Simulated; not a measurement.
The calculation used an electronic-structure code, DFT PBE, scalar-relativistic, plane waves, PAW. Settings: cutoff 420 eV, Γ-centred meshes spaced at most about 0.3 Å⁻¹, and about 0.25 Å⁻¹ or finer for metals (2π included), Gaussian smearing. No spin polarisation.

Temperature and zero-point effects are left out.

Two forms of Sb2TeO4 were relaxed alike.

A.

```
CELL_PARAMETERS angstrom
3.37455 0.00000 0.00000
-1.68727 2.92244 0.00000
0.00000 0.00000 15.95134
ATOMIC_POSITIONS crystal
Sb 0.33333 0.66667 0.30843
Sb 0.66667 0.33333 0.69157
Te 0.00000 0.00000 0.00000
O 0.00000 0.00000 0.37001
O 0.66667 0.33333 0.24741
O 0.00000 0.00000 0.62999
O 0.33333 0.66667 0.75259
```

B.

```
CELL_PARAMETERS angstrom
6.12742 0.00000 0.00000
-3.06371 5.30650 0.00000
0.00000 0.00000 4.06415
ATOMIC_POSITIONS crystal
Sb 0.33333 0.66667 0.22615
Sb 0.66667 0.33333 0.77385
Te 0.00000 0.00000 0.50000
O 0.50000 0.00000 0.00000
O 0.00000 0.50000 0.00000
O 0.50000 0.50000 0.00000
O 0.00000 0.00000 0.00000
```

Task: Which is lower in energy, and by how much?

Result: B is lower, by 56 meV/atom. A has space group P-3m1 (No. 164), 22.5 Å³/atom and no gap on its mesh; B has space group P-3m1 (No. 164), 18.9 Å³/atom and no gap. Counting O atoms around Sb and Te (those within 1.25 times the shortest such distance or 1.15 times the sum of covalent radii, 1.27 where that leaves under three; the shortest distance is added where it exceeds 1.18 times the sum of covalent radii), A has Sb 6, Te 6 from 4.4 Å and B has Sb 3, Te 2. Both come from invented guesses. The lowest form computed isn't among them: it has space group C2/m (No. 12), 19.1 Å³/atom and lies 187 meV/atom below the best shown.

No dispersion correction is applied, so the spacing and binding between layers, chains or molecules are poorly described (P-3m1 at 22.5 Å³/atom, P-3m1 at 18.9 Å³/atom), and this can change margins and order among such cells. Spin–orbit coupling, which can matter for Sb and Te, is left out. The zero gap of P-3m1 at 22.5 Å³/atom, P-3m1 at 18.9 Å³/atom may come from the functional, which often closes small gaps. Cells relaxed within their symmetry can be saddle points. Some candidate types were left out of the draw beforehand, so a known form may be missing.
